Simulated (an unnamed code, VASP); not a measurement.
## Si2N in VASP and in the unnamed code

```xyz
3
Lattice="3.3987 0.0000 0.0000 -1.6993 2.9433 0.0000 0.0000 0.0000 3.5886" Properties=species:S:1:pos:R:3 pbc="T T T"
Si   -0.0002    1.9623    1.7943
Si    1.6992    0.9810    1.7943
N     0.0000    0.0000    0.0000
```

The cell was built by a generator and needn't be a form met in nature.

Alike in both runs: task single point; functional PBE; k mesh 6 × 6 × 5; no spin polarisation.

|  | VASP | unnamed code |
| --- | --- | --- |
| version | VASP 6.6.1 | unnamed code |
| potentials or method | VASP PAW PBE potentials, release 64 (Si, N) | PAW plane waves |
| plane-wave cutoff (eV) | 520 | 420 |
| occupations | fermi-dirac, width 0.1 eV | fermi-dirac |
| valence electrons in the cell | 13 | 13 |

|  | VASP | unnamed code | unnamed code less VASP |
| --- | --- | --- | --- |
| gap on the k mesh at the Fermi level (eV) | none | none | - |
| rms of the force components (eV/Å) | 0.004 | 0.000 | -0.0042 |

Atom by atom the forces differ by 0.004 eV/Å (rms over components). A gap of «none» marks a metal or a gap that the smearing closes. The unnamed code warned: «structure_snapped_to_symmetry».

Cost of the runs:

- unnamed code: 0.77 s of wall time on 1 thread of an Arm Neoverse V1, started by `dft run input.yaml --threads 1 --pin off --max-ram 2560MiB --backend cpu --events-out ev --progress --plain --runs-dir out`.

Each run was timed once on a host shared with other jobs, which can slow it. A run may also have computed things that aren't shown. The unnamed code was a development build.
